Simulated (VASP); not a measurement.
# Be₂₇S₂₆: finite-size correction: vacancy of S, charge 2

Be₂₇S₂₆, defect, 53 atoms in the cell. PBE, charged point defect in a supercell; PAW potentials S, Be (PBE set).

Defect: vacancy of S; Charge (e): 2.

## Input

INCAR.step1:
```
SYSTEM = Be27S26
PREC = Accurate
ENCUT = 390
EDIFF = 1E-7
ISMEAR = 0
SIGMA = 0.05
ALGO = Normal
LREAL = .False.
LASPH = .True.
NELM = 100
LWAVE = .False.
LCHARG = .False.
IBRION = 2
NSW = 30
ISIF = 3
EDIFFG = -0.005
KPAR = 4
```

INCAR.step2:
```
SYSTEM = Be27S26
PREC = Accurate
ENCUT = 370
EDIFF = 1E-8
ISMEAR = 0
SIGMA = 0.05
ALGO = Normal
LREAL = .False.
LASPH = .True.
NELM = 100
LWAVE = .False.
LCHARG = .False.
LEPSILON = .True.
KPAR = 4
```

INCAR.step3:
```
SYSTEM = Be27S26
PREC = Accurate
ENCUT = 320
EDIFF = 1E-6
ISMEAR = 0
SIGMA = 0.05
ALGO = Normal
LREAL = Auto
LASPH = .True.
NELM = 100
LWAVE = .False.
LCHARG = .False.
KPAR = 2
NCORE = 2
```

INCAR.step5, as INCAR.step3 but for:
```
- LWAVE = .False.
+ LWAVE = .True.
+ NELECT = 208.0
```

INCAR.step6, as INCAR.step5 but for:
```
- LWAVE = .True.
+ LWAVE = .False.
+ LMONO = .True.
+ EPSILON = 5.27
+ DIPOL = 0.08333 0.08333 0.08333
```

INCAR.step7, as INCAR.step6 but for:
```
- LMONO = .True.
+ IDIPOL = 4
```

KPOINTS.step1:
```
k-points
0
Gamma
  8 8 8
```

KPOINTS.step2:
```
k-points
0
Gamma
  9 9 9
```

KPOINTS.step3:
```
k-points
0
Gamma
  2 2 2
```

POSCAR.step1:
```
BeS
1.0
    0.0000000000      2.4250000000      2.4250000000
    2.4250000000      0.0000000000      2.4250000000
    2.4250000000      2.4250000000      0.0000000000
S Be
1 1
Direct
    0.2500000000      0.2500000000      0.2500000000
    0.0000000000      0.0000000000      0.0000000000
```

POSCAR.step2:
```
BeS
1.0
    0.0000000000      2.4383557871      2.4383557871
    2.4383557871      0.0000000000      2.4383557871
    2.4383557871      2.4383557871      0.0000000000
S Be
1 1
Direct
    0.2500000000      0.2500000000      0.2500000000
    0.0000000000      0.0000000000      0.0000000000
```

POSCAR.step3:
```
BeS
1.0
    0.0000000000      7.3150673612      7.3150673612
    7.3150673612      0.0000000000      7.3150673612
    7.3150673612      7.3150673612      0.0000000000
S Be
27 27
Direct
    0.0833333330      0.0833333330      0.0833333330
    0.0833333330      0.0833333330      0.4166666670
    0.0833333330      0.0833333330      0.7500000000
    0.0833333330      0.4166666670      0.0833333330
    0.0833333330      0.4166666670      0.4166666670
    0.0833333330      0.4166666670      0.7500000000
    0.0833333330      0.7500000000      0.0833333330
    0.0833333330      0.7500000000      0.4166666670
    0.0833333330      0.7500000000      0.7500000000
    0.4166666670      0.0833333330      0.0833333330
    0.4166666670      0.0833333330      0.4166666670
    0.4166666670      0.0833333330      0.7500000000
    0.4166666670      0.4166666670      0.0833333330
    0.4166666670      0.4166666670      0.4166666670
    0.4166666670      0.4166666670      0.7500000000
    0.4166666670      0.7500000000      0.0833333330
    0.4166666670      0.7500000000      0.4166666670
    0.4166666670      0.7500000000      0.7500000000
    0.7500000000      0.0833333330      0.0833333330
    0.7500000000      0.0833333330      0.4166666670
    0.7500000000      0.0833333330      0.7500000000
    0.7500000000      0.4166666670      0.0833333330
    0.7500000000      0.4166666670      0.4166666670
    0.7500000000      0.4166666670      0.7500000000
    0.7500000000      0.7500000000      0.0833333330
    0.7500000000      0.7500000000      0.4166666670
    0.7500000000      0.7500000000      0.7500000000
    0.0000000000      0.0000000000      0.0000000000
    0.0000000000      0.0000000000      0.3333333330
    0.0000000000      0.0000000000      0.6666666670
    0.0000000000      0.3333333330      0.0000000000
    0.0000000000      0.3333333330      0.3333333330
    0.0000000000      0.3333333330      0.6666666670
    0.0000000000      0.6666666670      0.0000000000
    0.0000000000      0.6666666670      0.3333333330
    0.0000000000      0.6666666670      0.6666666670
    0.3333333330      0.0000000000      0.0000000000
    0.3333333330      0.0000000000      0.3333333330
    0.3333333330      0.0000000000      0.6666666670
    0.3333333330      0.3333333330      0.0000000000
    0.3333333330      0.3333333330      0.3333333330
    0.3333333330      0.3333333330      0.6666666670
    0.3333333330      0.6666666670      0.0000000000
    0.3333333330      0.6666666670      0.3333333330
    0.3333333330      0.6666666670      0.6666666670
    0.6666666670      0.0000000000      0.0000000000
    0.6666666670      0.0000000000      0.3333333330
    0.6666666670      0.0000000000      0.6666666670
    0.6666666670      0.3333333330      0.0000000000
    0.6666666670      0.3333333330      0.3333333330
    0.6666666670      0.3333333330      0.6666666670
    0.6666666670      0.6666666670      0.0000000000
    0.6666666670      0.6666666670      0.3333333330
    0.6666666670      0.6666666670      0.6666666670
```

POSCAR.step4:
```
Be27S26
1.0
    0.0000000000      7.3150673612      7.3150673612
    7.3150673612      0.0000000000      7.3150673612
    7.3150673612      7.3150673612      0.0000000000
S Be
26 27
Direct
    0.0833333330      0.0833333330      0.4166666670
    0.0833333330      0.0833333330      0.7500000000
    0.0833333330      0.4166666670      0.0833333330
    0.0833333330      0.4166666670      0.4166666670
    0.0833333330      0.4166666670      0.7500000000
    0.0833333330      0.7500000000      0.0833333330
    0.0833333330      0.7500000000      0.4166666670
    0.0833333330      0.7500000000      0.7500000000
    0.4166666670      0.0833333330      0.0833333330
    0.4166666670      0.0833333330      0.4166666670
    0.4166666670      0.0833333330      0.7500000000
    0.4166666670      0.4166666670      0.0833333330
    0.4166666670      0.4166666670      0.4166666670
    0.4166666670      0.4166666670      0.7500000000
    0.4166666670      0.7500000000      0.0833333330
    0.4166666670      0.7500000000      0.4166666670
    0.4166666670      0.7500000000      0.7500000000
    0.7500000000      0.0833333330      0.0833333330
    0.7500000000      0.0833333330      0.4166666670
    0.7500000000      0.0833333330      0.7500000000
    0.7500000000      0.4166666670      0.0833333330
    0.7500000000      0.4166666670      0.4166666670
    0.7500000000      0.4166666670      0.7500000000
    0.7500000000      0.7500000000      0.0833333330
    0.7500000000      0.7500000000      0.4166666670
    0.7500000000      0.7500000000      0.7500000000
    0.0000000000      0.0000000000      0.0000000000
    0.0000000000      0.0000000000      0.3333333330
    0.0000000000      0.0000000000      0.6666666670
    0.0000000000      0.3333333330      0.0000000000
    0.0000000000      0.3333333330      0.3333333330
    0.0000000000      0.3333333330      0.6666666670
    0.0000000000      0.6666666670      0.0000000000
    0.0000000000      0.6666666670      0.3333333330
    0.0000000000      0.6666666670      0.6666666670
    0.3333333330      0.0000000000      0.0000000000
    0.3333333330      0.0000000000      0.3333333330
    0.3333333330      0.0000000000      0.6666666670
    0.3333333330      0.3333333330      0.0000000000
    0.3333333330      0.3333333330      0.3333333330
    0.3333333330      0.3333333330      0.6666666670
    0.3333333330      0.6666666670      0.0000000000
    0.3333333330      0.6666666670      0.3333333330
    0.3333333330      0.6666666670      0.6666666670
    0.6666666670      0.0000000000      0.0000000000
    0.6666666670      0.0000000000      0.3333333330
    0.6666666670      0.0000000000      0.6666666670
    0.6666666670      0.3333333330      0.0000000000
    0.6666666670      0.3333333330      0.3333333330
    0.6666666670      0.3333333330      0.6666666670
    0.6666666670      0.6666666670      0.0000000000
    0.6666666670      0.6666666670      0.3333333330
    0.6666666670      0.6666666670      0.6666666670
```

Commands (each step's output is kept before the next begins):
```
cat potpaw_PBE.64/S/POTCAR potpaw_PBE.64/Be/POTCAR > POTCAR
cp INCAR.step1 INCAR
cp KPOINTS.step1 KPOINTS
cp POSCAR.step1 POSCAR
mpirun -np 4 vasp_std > vasp.out
rm WAVECAR CHG
cp INCAR.step2 INCAR
cp KPOINTS.step2 KPOINTS
cp POSCAR.step2 POSCAR
mpirun -np 4 vasp_std > vasp.out
rm WAVECAR CHG
cp INCAR.step3 INCAR
cp KPOINTS.step3 KPOINTS
cp POSCAR.step3 POSCAR
mpirun -np 4 vasp_std > vasp.out
rm WAVECAR CHG
cp POSCAR.step4 POSCAR
mpirun -np 4 vasp_std > vasp.out
rm WAVECAR CHG
cp INCAR.step5 INCAR
mpirun -np 4 vasp_std > vasp.out
cp INCAR.step6 INCAR
mpirun -np 4 vasp_std > vasp.out
cp INCAR.step7 INCAR
mpirun -np 4 vasp_std > vasp.out
```

## Result

- Level over the valence top, corrected by a screened point charge and aligned potentials (eV): 0.07
- Uncorrected level (eV): 0.57
- Point-charge term (eV): 1.712
- Alignment term (eV): -0.706
- Cube root of the cell's volume (Å): 9.22

Level of the charged state (eV over the valence top):

| Treatment | eV |
|---|---|
| none | 0.57 |
| point charge in the crystal's dielectric | -0.28 |
| and potentials aligned far from the defect | 0.07 |

What VASP's own tags add to the energy:

| Tag | eV |
|---|---|
| LMONO with EPSILON | 1.713 |

Supercell on the primitive cell's vectors: (3 0 0), (0 3 0), (0 0 3).

Limits: the atoms stay at their places in the host, so the level is that of the unrelaxed defect; PBE's gap of the host is below the measured one, so levels near the band edges can shift or sink into the bands.

VASP 6.6.1 took 854 s on 4 cores (Intel Xeon Platinum 8259CL @ 2.50GHz (Skylake/Cascade Lake)), a shared host.
